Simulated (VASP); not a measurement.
# Ru (P6/mmm) in VASP: a series of runs

One crystal, Ru, is run at these levels: PBE; tasks: single point, relaxation of cell and atoms.

All numbers are computed with VASP 6.6.1; they aren't measurements. Logs are shortened: lines on timing, memory, paths and dates and some standing lists are left out, and cuts for length are marked.

## 1. The crystal as given

Symmetry: P6/mmm, No. 191, hexagonal system. Conventional cell: a = 3.752 Å, b = 3.752 Å, c = 3.199 Å, α = 90.00°, β = 90.00°, γ = 120.00°. Around Ru (site symmetry -6m2) lie 3 Ru at 2.17 Å. Around Ru (site symmetry 6/mmm) lie 12 Ru at 2.69 Å.

The cell was built by a generator and needn't be a form met in nature.

## 2. Single point, PBE

The input, INCAR:

```
ALGO = Fast
EDIFF = 1E-6
ENCUT = 520
GGA = PE
ISIF = 2
ISMEAR = 0
LASPH = True
LCHARG = False
LREAL = False
LWAVE = False
NBANDS = 28
NELM = 100
PREC = Accurate
SIGMA = 0.1
```

The input, KPOINTS:

```
k-points
0
Gamma
  6 6 6
```

The input, POSCAR:

```
Ru
1.0
    3.7522547506      0.0000000000      0.0000000000
   -1.8761273753      3.2495479354      0.0000000000
    0.0000000000      0.0000000000      3.1985064804
Ru
3
Direct
    0.3333333333      0.6666666667      0.5000000000
    0.0000000000      0.0000000000      0.0000000000
    0.6666666667      0.3333333333      0.5000000000
```

Potentials or basis: VASP PAW PBE potentials, release 64 (Ru_pv).

Started as:

```bash
> cat potpaw_PBE.64/Ru_pv/POTCAR > POTCAR
> mpirun -np 1 vasp_std > vasp.out
```

OUTCAR:

```text
EDIFF = 1E-6
   ENCUT = 520
   GGA = PE
   ISIF = 2
   ISMEAR = 0
   LASPH = True
   LREAL = False
   NELM = 100
   PREC = Accurate

 ion  position               nearest neighbor table
   1  0.333  0.667  0.500-   3 2.17   3 2.17   3 2.17   2 2.69   2 2.69   2 2.69   2 2.69   2 2.69
                             2 2.69
   2  0.000  0.000  0.000-   1 2.69   3 2.69   1 2.69   3 2.69   1 2.69   1 2.69   3 2.69   3 2.69
                             3 2.69   3 2.69   1 2.69   1 2.69
   3  0.667  0.333  0.500-   1 2.17   1 2.17   1 2.17   2 2.69   2 2.69   2 2.69   2 2.69   2 2.69
                             2 2.69

  LATTYP: Found a hexagonal cell.
 ALAT       =     3.7522547506
 C/A-ratio  =     0.8524225281

  Lattice vectors:

 A1 = (   3.7522547506,   0.0000000000,   0.0000000000)
 A2 = (  -1.8761273753,   3.2495479354,   0.0000000000)
 A3 = (   0.0000000000,   0.0000000000,   3.1985064804)

Analysis of symmetry for initial positions (statically):
=====================================================================
 Subroutine PRICEL returns:
 Original cell was already a primitive cell.

 Routine SETGRP: Setting up the symmetry group for a
 hexagonal supercell.

 Subroutine GETGRP returns: Found 24 space group operations
 (whereof 24 operations were pure point group operations)
 out of a pool of 24 trial point group operations.

The static configuration has the point symmetry D_6h.

Analysis of symmetry for dynamics (positions and initial velocities):
=====================================================================
 Subroutine PRICEL returns:
 Original cell was already a primitive cell.

 Routine SETGRP: Setting up the symmetry group for a
 hexagonal supercell.

 Subroutine GETGRP returns: Found 24 space group operations
 (whereof 24 operations were pure point group operations)
 out of a pool of 24 trial point group operations.

The dynamic configuration has the point symmetry D_6h.

 Subroutine INISYM returns: Found 24 space group operations
 (whereof 24 operations are pure point group operations),
 and found     1 'primitive' translations

----------------------------------------------------------------------------------------

                                     Primitive cell

  volume of cell :      38.9998

  direct lattice vectors                    reciprocal lattice vectors
     3.752254751  0.000000000  0.000000000     0.266506425  0.153867556  0.000000000
    -1.876127375  3.249547935  0.000000000     0.000000000  0.307735113  0.000000000
     0.000000000  0.000000000  3.198506480     0.000000000  0.000000000  0.312645920

  length of vectors
     3.752254751  3.752254751  3.198506480     0.307735113  0.307735113  0.312645920

  position of ions in fractional coordinates (direct lattice)
     0.333333333  0.666666667  0.500000000
     0.000000000  0.000000000  0.000000000
     0.666666667  0.333333333  0.500000000

  ion indices of the primitive-cell ions
   primitive index   ion index
                 1           1
                 2           2
                 3           3

----------------------------------------------------------------------------------------

 KPOINTS: k-points

Automatic generation of k-mesh.
 Grid dimensions read from file:
 generate k-points for:    6    6    6

 Generating k-lattice:

  Cartesian coordinates                     Fractional coordinates (reciprocal lattice)
     0.044417738  0.025644593  0.000000000     0.166666667 -0.000000000  0.000000000
     0.000000000  0.051289185  0.000000000     0.000000000  0.166666667  0.000000000
     0.000000000  0.000000000  0.052107653     0.000000000  0.000000000  0.166666667

  Length of vectors
     0.051289185  0.051289185  0.052107653

  Shift w.r.t. Gamma in fractional coordinates (k-lattice)
     0.000000000  0.000000000  0.000000000

 Subroutine IBZKPT returns following result:
 ===========================================

 Found     28 irreducible k-points:

 Following reciprocal coordinates:
            Coordinates               Weight
  0.000000  0.000000  0.000000      1.000000
  0.166667  0.000000  0.000000      6.000000
  0.333333  0.000000  0.000000      6.000000
  0.500000  0.000000  0.000000      3.000000
  0.166667  0.166667  0.000000      6.000000
  0.333333  0.166667  0.000000     12.000000
[... 16 lines left out ...]
  0.166667  0.000000  0.500000      6.000000
  0.333333  0.000000  0.500000      6.000000
 [... further k-points ...]
   k-points           NKPTS =     28   k-points in BZ     NKDIM =     28   number of bands    NBANDS=     28
   number of dos      NEDOS =    301   number of ions     NIONS =      3
   total plane-waves  NPLWV =  18816
   dimension x,y,z NGX =    28 NGY =   28 NGZ =   24
   dimension x,y,z NGXF=    56 NGYF=   56 NGZF=   48
   ions per type =               3
   NGX,Y,Z   is equivalent  to a cutoff of  12.41, 12.41, 12.47 a.u.
   NGXF,Y,Z  is equivalent  to a cutoff of  24.81, 24.81, 24.95 a.u.
 SYSTEM =  unknown system
   PREC   = accura    normal or accurate (medium, high low for compatibility)
   ISTART =      0    job   : 0-new  1-cont  2-samecut
   ICHARG =      2    charge: 1-file 2-atom 10-const
   ISPIN  =      1    spin polarized calculation?
   LNONCOLLINEAR =      F non collinear calculations
   LSORBIT =      F    spin-orbit coupling
   LASPH  =      T    aspherical Exc in radial PAW
   ENCUT  =  520.0 eV  38.22 Ry    6.18 a.u.   6.98  6.98  5.95*2*pi/ulx,y,z
   NELM   =    100;   NELMIN=  2; NELMDL= -5     # of ELM steps
   EDIFF  = 0.1E-05   stopping-criterion for ELM
   LREAL  =      F    real-space projection
   EDIFFG = 0.1E-04   stopping-criterion for IOM
   NSW    =      0    number of steps for IOM
   IBRION =     -1    ionic relax: 0-MD 1-quasi-New 2-CG
   NFREE  =      0    steps in history (QN), initial steepest desc. (CG)
   ISIF   =      2    stress and relaxation
   ISYM   =      2    0-nonsym 1-usesym 2-fastsym
   POTIM  = 0.5000    time-step for ionic-motion
   TEBEG  =    0.0;   TEEND  =   0.0 temperature during run
   PSTRESS=    0.0 pullay stress
   NELECT =      42.0000    total number of electrons
   NUPDOWN=      -1.0000    fix difference up-down
   EMIN   =  10.00;   EMAX   =-10.00  energy-range for DOS
   EFERMI =   0.00;   METHOD = LEGACY
   ISMEAR =     0;   SIGMA  =   0.10  broadening in eV -4-tet -1-fermi 0-gaus
   EFERMI_NEDOS =   21; number of points for ismear=-14 and -15
   IALGO  =     68    algorithm
   IMIX   =      4    mixing-type and parameters
     AMIX     =   0.40;   BMIX     =  1.00
     AMIX_MAG =   1.60;   BMIX_MAG =  1.00
  volume/ion in A,a.u.               =      13.00        87.73
  Fermi-wavevector in a.u.,A,eV,Ry     =   1.678046  3.171046 38.311789  2.815837
  Thomas-Fermi vector in A             =   2.762204
   LORBIT       =      0    0 simple, 1 ext, 2 COOP (PROOUT), +10 PAW based schemes
   GGA     = PE    functional components
   LHFCALC =     F    Hartree Fock is set to
   AEXX    =    0.0000 exact exchange contribution
   IVDW    =     0    specifies the selected vdW correction
   LEPSILON=     F    determine dielectric tensor
   LRPA    =     F    only Hartree local field effects (RPA)
 non-spin polarized calculation
 RMM-DIIS sequential band-by-band and
 Gauss-broadening in eV      SIGMA  =   0.10
  energy-cutoff  :      520.00
  volume of cell :       39.00
 maximum number of plane-waves:      1060
 NGX is ok and might be reduce to    28
   NGX = 13   NGY = 13   NGZ = 11

 number of electron      41.9999997 magnetization

 Free energy of the ion-electron system (eV)
  ---------------------------------------------------
  ext. energy  EPLUGINS =         0.00000000
  ---------------------------------------------------
  free energy    TOTEN  =       -23.50661857 eV

  energy without entropy =      -23.48301348  energy(sigma->0) =      -23.49481602

 E-fermi :  14.0503     XC(G=0): -14.2630

 val. band max:       14.0497910486   @ k =   0.1667   0.0000   0.1667
 cond. band min:      14.0586847865   @ k =   0.3333   0.1667   0.3333
 fundamental gap:      0.0088937378
 Fermi energy:        14.0502631889

 k-point     1 :       0.0000    0.0000    0.0000
  band No.  band energies     occupation
      1     -31.0033      2.00000
      2     -31.0033      2.00000
      3     -29.8248      2.00000
      4     -29.1582      2.00000
      5     -29.1582      2.00000
      6     -29.0606      2.00000
[... 20 lines left out ...]
     27      25.9813      0.00000
     28      26.2383      0.00000

 k-point     2 :       0.1667    0.0000    0.0000
  band No.  band energies     occupation
      1     -31.0715      2.00000
      2     -30.9119      2.00000
      3     -29.7704      2.00000
      4     -29.1016      2.00000
      5     -29.0952      2.00000
      6     -29.0790      2.00000
[... 20 lines left out ...]
     27      22.9902      0.00000
     28      23.2474      0.00000

 k-point     3 :       0.3333    0.0000    0.0000
  band No.  band energies     occupation
      1     -31.1936      2.00000
      2     -30.6665      2.00000
      3     -29.6310      2.00000
      4     -29.2105      2.00000
      5     -29.1166      2.00000
      6     -28.9380      2.00000
[... 20 lines left out ...]
     27      19.8157      0.00000
     28      24.0880      0.00000

 k-point     4 :       0.5000    0.0000    0.0000
  band No.  band energies     occupation
      1     -31.2490      2.00000
      2     -30.4791      2.00000
      3     -29.5148      2.00000
      4     -29.3567      2.00000
      5     -29.3098      2.00000
      6     -28.8752      2.00000
[... 578 lines left out ...]
     27      23.6898      0.00000
     28      25.1021      0.00000

 k-point    23 :       0.1667    0.0000    0.5000
  band No.  band energies     occupation
      1     -31.0458      2.00000
      2     -30.8900      2.00000
      3     -29.8408      2.00000
      4     -29.1825      2.00000
      5     -29.0189      2.00000
      6     -28.9228      2.00000
[... 20 lines left out ...]
     27      23.5795      0.00000
     28      25.2281      0.00000

 k-point    24 :       0.3333    0.0000    0.5000
  band No.  band energies     occupation
      1     -31.1451      2.00000
      2     -30.6717      2.00000
      3     -29.8208      2.00000
      4     -29.3022      2.00000
      5     -29.2161      2.00000
      6     -28.9263      2.00000
[... 20 lines left out ...]
     27      22.0683      0.00000
     28      23.3010      0.00000

 [... further k-points ...]

------------------------ aborting loop because EDIFF is reached ----------------------------------------

  FORCE on cell =-STRESS in cart. coord.  units (eV):
  Direction    XX          YY          ZZ          XY          YZ          ZX
  --------------------------------------------------------------------------------------
  -------------------------------------------------------------------------------------
  Total       25.0091004     25.0091004      1.7127271     -0.0000000     -0.0000000      0.0000000
  in kB     1027.4155941   1027.4155940     70.3616900     -0.0000000     -0.0000000      0.0000000
  external PRESSURE =     708.3976261 kB  Pullay stress =       0.0000000 kB

 VOLUME and BASIS-vectors are now :
 -----------------------------------------------------------------------------
  energy-cutoff  :      520.00
  volume of cell :       39.00
      direct lattice vectors                 reciprocal lattice vectors
     3.752254751  0.000000000  0.000000000     0.266506425  0.153867556  0.000000000
    -1.876127375  3.249547935  0.000000000     0.000000000  0.307735113  0.000000000
     0.000000000  0.000000000  3.198506480     0.000000000  0.000000000  0.312645920

 POSITION                                       TOTAL-FORCE (eV/Angst)
 -----------------------------------------------------------------------------------
     -0.00000      2.16637      1.59925         0.000000      0.000000      0.000000
      0.00000      0.00000      0.00000         0.000000      0.000000      0.000000
      1.87613      1.08318      1.59925        -0.000000      0.000000      0.000000
 -----------------------------------------------------------------------------------
    total drift:                               -0.000000      0.000000     -0.000000

  FREE ENERGIE OF THE ION-ELECTRON SYSTEM (eV)
  ---------------------------------------------------
  free  energy   TOTEN  =       -23.5066185711 eV

  energy  without entropy=      -23.4830134775  energy(sigma->0) =      -23.49481602
```

Run time: 20 s. Hardware: 1 thread of Intel Xeon Platinum 8488C (Sapphire Rapids), shared host; peak memory 0.15 GiB.

Results:

```yaml
Free_energy: -23.5066 eV
Pressure: 70.8 GPa
Band_gap_on_the_k_mesh: none (metal or under the smearing width)
```

Caveat: the pressure on the cell as given is tens of GPa.

## 3. Single point, PBE

This run uses another cell than the first one, of 14.13 Å³/atom, 1.087 times its volume.

The input, INCAR:

```
SYSTEM = Ru
PREC = Accurate ; ENCUT = 520
EDIFF = 1E-6 ; ISMEAR = 0
SIGMA = 0.1 ; LREAL = .False.
LASPH = .True. ; NELM = 100
ALGO = Fast ; ISIF = 2
LWAVE = .False. ; LCHARG = .True.
GGA = PE ; LELF = .True.
LVHAR = .True. ; NBANDS = 28
```

The input, KPOINTS:

```
Automatic mesh
0
Gamma
  6 6 6
  0 0 0
```

The input, POSCAR:

```
Ru
1.0
    4.2656473400      0.0000000000      0.0000000000
   -2.1328236700      3.6941589600      0.0000000000
    0.0000000000      0.0000000000      2.6893250450
Ru
3
Direct
    0.3333333333      0.6666666667      0.5000000000
    0.0000000000      0.0000000000      0.0000000000
    0.6666666667      0.3333333333      0.5000000000
```

Potentials or basis: VASP PAW PBE potentials, release 64 (Ru_pv).

Started as:

```bash
> cat potpaw_PBE.64/Ru_pv/POTCAR > POTCAR
> mpirun -np 1 vasp_std > vasp.out
```

It took 19 s on 1 thread of Intel Xeon Platinum 8488C (Sapphire Rapids), shared host; peak memory 0.16 GiB.

The run converged. Its results:

```yaml
Free_energy: -26.8488 eV
Pressure: 0.1 GPa
Band_gap_on_the_k_mesh: none (metal or under the smearing width)
```

Stress tensor (GPa, compression positive):
```
 0.24  0.00  0.00
 0.00  0.24  0.00
 0.00  0.00 -0.17
```

Levels at points of the mesh, in eV from the Fermi level:
```tsv
k point	band 18	band 19	band 20	band 21	band 22	band 23	band 24	band 25
(0.00, 0.00, 0.00)	-2.08	-2.08	-1.46	-1.46	-1.35	-1.35	1.59	1.59
(0.50, 0.00, 0.00)	-2.46	-1.20	-1.12	0.37	0.73	0.75	0.77	1.27
(0.00, 0.00, 0.50)	-1.92	-1.92	0.64	0.64	1.29	1.29	2.30	3.30
(0.50, 0.00, 0.50)	-1.98	-0.78	-0.55	0.29	0.93	1.20	2.02	3.04
```

Caveat: the k mesh is coarse (spacing up to 0.39 Å⁻¹), so the values aren't converged.

## 4. Relaxation of cell and atoms, PBE

The input, INCAR:

```
SYSTEM = Ru
PREC = Accurate
ENCUT = 600
EDIFF = 1E-6
ISMEAR = 0
SIGMA = 0.1
LREAL = .False.
LASPH = .True.
NELM = 100
ALGO = Normal
ISIF = 3
LWAVE = .False.
LCHARG = .False.
GGA = PE
IBRION = 2
NSW = 90
EDIFFG = -0.04
```

KPOINTS is that of step 3.

The input, POSCAR:

```
Ru
1.0
    3.7522547506      0.0000000000      0.0000000000
   -1.8761273753      3.2495479354      0.0000000000
    0.0000000000      0.0000000000      3.1985064804
Ru
3
Direct
    0.3333333333      0.6666666667      0.5000000000
    0.0000000000      0.0000000000      0.0000000000
    0.6666666667      0.3333333333      0.5000000000
```

Started as:

```bash
> cat potpaw_PBE.64/Ru_pv/POTCAR > POTCAR
> mpirun -np 1 vasp_std > vasp.out
```

Run time: 4.1 min. Hardware: 1 thread of Intel Xeon Platinum 8488C (Sapphire Rapids), shared host; peak memory 0.18 GiB.

The run converged. Its results:

| Property | Result |
| --- | --- |
| Free energy | -26.8436 eV |
| Relaxed volume | 14.13 Å³/atom |
| Relaxed cell | a = 4.269 Å, b = 4.269 Å, c = 2.685 Å, α = 90.00°, β = 90.00°, γ = 120.00° |
| Space group after relaxing (to 0.05 Å) | P6/mmm (No. 191) |
| Energy gained by relaxing | 1112.1 meV/atom |
| Ionic steps | 10 |
| Pressure after relaxing | 0.1 GPa |
| Band gap on the k mesh | none (metal or under the smearing width) |

Stress tensor (GPa, compression positive):
```
-0.02  0.00  0.00
 0.00 -0.02  0.00
 0.00  0.00  0.37
```

Step by step:
```csv
step,energy change (eV),largest force (eV/Å),pressure (GPa),volume (Å³)
1,0.0000,0.0000,70.72,39.00
2,4.8519,0.0000,-37.32,78.70
3,-2.0153,0.0000,-21.50,49.76
4,-2.1142,0.0000,-14.24,48.06
5,-2.1244,0.0000,-10.64,47.35
6,-3.2796,0.0000,-6.54,43.60
7,-3.3301,0.0000,-3.46,42.93
8,-3.3335,0.0000,-2.39,42.73
9,-3.3222,0.0000,5.73,41.63
10,-3.3364,0.0000,0.11,42.38
```

Final structure:
```
CELL_PARAMETERS angstrom
4.26898 0.00000 0.00000
-2.13449 3.69704 0.00000
0.00000 0.00000 2.68525
ATOMIC_POSITIONS crystal
Ru 0.33333 0.66667 0.50000
Ru 0.00000 0.00000 0.00000
Ru 0.66667 0.33333 0.50000
```

Levels at points of the mesh, in eV from the Fermi level:
```
           k point  band 17  band 18  band 19  band 20  band 21  band 22  band 23  band 24  band 25
(0.00, 0.00, 0.00)    -2.76    -2.08    -2.08    -1.44    -1.44    -1.33    -1.33     1.59     1.59
(0.50, 0.00, 0.00)    -2.56    -2.47    -1.18    -1.11     0.37     0.73     0.76     0.78     1.76
(0.00, 0.00, 0.50)    -2.13    -1.94    -1.94     0.64     0.64     1.29     1.29     2.31     3.98
(0.50, 0.00, 0.50)    -2.03    -1.98    -0.78    -0.54     0.28     0.92     1.20     2.03     3.05
```

## 5. The runs side by side

| task | cell | cutoff (eV) | mesh quality | gap on the mesh (eV) | pressure (GPa) |
| --- | --- | --- | --- | --- | --- |
| single point | P6/mmm, 13.0 Å³/atom | 520 | not flagged | none | 70.8 |
| single point | P6/mmm, 14.13 Å³/atom | 520 | coarse | none | 0.1 |
| relaxation of cell and atoms | relaxed | 600 | not flagged | none | 0.1 |

Alike in all rows: level PBE; potentials or basis VASP PAW PBE potentials, release 64 (Ru_pv); no spin polarisation; k mesh 6 × 6 × 6; smearing gaussian 0.1 eV.

Caveats: some runs use coarse meshes; the pressure on the cell as given is tens of GPa (some runs).

Absolute energies hang on the potentials; compare differences alone.
